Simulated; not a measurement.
# ScC (rocksalt): a single-point run

The task is a single-point run on ScC (rocksalt). The structure is shown as the input types it.

Program: an electronic-structure code. Level of theory: DFT PBE, scalar-relativistic, plane waves, PAW. These are calculated values, not measurements.

1 further run of the same task is left out (it didn't finish).

## (1) The structure to begin with

Symmetry: Fm-3m, No. 225, cubic system. Conventional cell: a = 4.681 Å, b = 4.681 Å, c = 4.681 Å, α = 90.00°, β = 90.00°, γ = 90.00°. Sc (site symmetry m-3m) is surrounded by 6 C at 2.34 Å. Around C (site symmetry m-3m) lie 6 Sc at 2.34 Å.

As a file:

```xyz
2
Lattice="0.0000 2.3404 2.3404 2.3404 0.0000 2.3404 2.3404 2.3404 0.0000" Properties=species:S:1:pos:R:3 pbc="T T T"
Sc    2.3404    2.3404    2.3404
C     0.0000    0.0000    0.0000
```

## (2) The calculation

input.yaml reads:

```yaml
crystal:
  lattice:
    - [0.0, 2.3403956552, 2.3403956552]
    - [2.3403956552, 0.0, 2.3403956552]
    - [2.3403956552, 2.3403956552, 0.0]
  atoms:
    - { symbol: Sc, position: [0.5, 0.5, 0.5] }
    - { symbol: C, position: [0.0, 0.0, 0.0] }
basis:
  ecutwfc: 420
  ecutrho_ratio: 4
kpoints:
  mp_grid: { grid: [12, 12, 12] }
hamiltonian:
  xc: pbe
scf:
  occupations: { method: gaussian, width: 0.05 }
  mixing: { algorithm: broyden, beta: 1.0, ndim: 1, preconditioner: none }
  max_iter: 75
output:
  forces: true
  stress: true
```

Command:

```console
dft run input.yaml --threads 2 --pin off --max-ram 2662MiB --backend cpu --events-out ev --progress --plain --runs-dir out
```

What happens when this is run?

The run converged and reported no error. That alone doesn't make the input a sound one.

In the input, scf.mixing.algorithm is broyden; scf.mixing.beta is 1.0; scf.mixing.ndim is 1; scf.mixing.preconditioner is none. What could go wrong: mixing too aggressive. Here it converged all the same; such a setting changes the road, not the converged state. Several mixing settings were changed at once, so this run can't tell how much each is to blame.

Run again and compare: delete scf.mixing.algorithm, scf.mixing.beta, scf.mixing.ndim and scf.mixing.preconditioner (the default then holds).

Run times: of two timed runs behind this (inputs of 2 atoms), the shorter took 0.69 s of wall time and the longer 0.72 s, on 2 threads of Intel Xeon Platinum 8488C (Sapphire Rapids). Among them: PBE single point, 0.72 s. The hosts were shared, so the times are rough. The program was a development build.
